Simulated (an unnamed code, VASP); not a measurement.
CdS: VASP beside the unnamed code

File INCAR:

```
PREC = Accurate
ENCUT = 600
EDIFF = 1E-6
ISMEAR = -1
SIGMA = 0.1
LREAL = False
LASPH = True
NELM = 80
ALGO = Normal
ISIF = 3
LWAVE = False
LCHARG = False
GGA = PE
IBRION = 2
NSW = 60
EDIFFG = -0.005
```

File KPOINTS:

```
Automatic mesh
0
Gamma
  14 14 14
```

The input POSCAR:

```
CdS
1.0
    0.0000000000      2.5228479314      2.5228479314
    2.5228479314      0.0000000000      2.5228479314
    2.5228479314      2.5228479314      0.0000000000
Cd S
1 1
Direct
    0.0000000000      0.0000000000      0.0000000000
    0.5000000000      0.5000000000      0.5000000000
```

Input for the unnamed code:

```yaml
crystal:
  lattice:
    - [0.0, 2.5228479314, 2.5228479314]
    - [2.5228479314, 0.0, 2.5228479314]
    - [2.5228479314, 2.5228479314, 0.0]
  atoms:
    - { symbol: Cd, position: [0.0, 0.0, 0.0] }
    - { symbol: S, position: [0.5, 0.5, 0.5] }
kpoints:
  mp_grid: { grid: [14, 14, 14] }
scf:
  occupations: { method: fermi_dirac, width: 0.1 }
hamiltonian:
  xc: pbe
  pseudopotentials: { kind: paw }
output:
  forces: true
  stress: true
relax:
  f_tol: 0.005
  max_steps: 40
  cell: {}
```

Alike in both runs: task relaxation of cell and atoms; functional PBE; k mesh 14 × 14 × 14; occupations fermi-dirac, width 0.1 eV; no spin polarisation.

```csv
,VASP,unnamed code
version,VASP 6.6.1,unnamed code
potentials or method,"VASP PAW PBE potentials, release 64 (Cd, S)","PAW with the unnamed code's default frozen-core files, scalar-relativistic"
plane-wave cutoff (eV),600,420
valence electrons in the cell,18,26
```

The unnamed code gave:

| Item | Value |
| --- | --- |
| relaxed volume (Å³/atom) | 20.74 |
| relaxed cell length with the largest relative difference (Å) | 3.885 |
| energy change over the relaxation (meV/atom) | -385 |

Problem. What did VASP give for the same quantities?

Solution. Relaxed volume (Å³/atom): 20.84; relaxed cell length with the largest relative difference (Å): 3.892; energy change over the relaxation (meV/atom): -406.

The two sets of potentials don't hold the same shells in valence.

Caveats: the volume moved by over 15 % (VASP).

Run times:

|  | VASP | unnamed code |
| --- | --- | --- |
| wall time | not given | 22 s |
| run on | 1 core | 1 thread |
| processor | Intel Xeon Platinum 8559C (Emerald Rapids) | Intel Xeon Platinum 8259CL (Skylake/Cascade Lake) |
| launch command | `mpirun -np 1 vasp_std > vasp.out` | `dft run input.yaml --threads 1 --pin off --max-ram 3584MiB --backend cpu --events-out ev --progress --plain --runs-dir out` |

Each time is that of a single run on a shared host, so it is rough. The unnamed code's time covers its whole relaxation, of 8 steps. The unnamed code was a development build. These times show the scale of the cost.
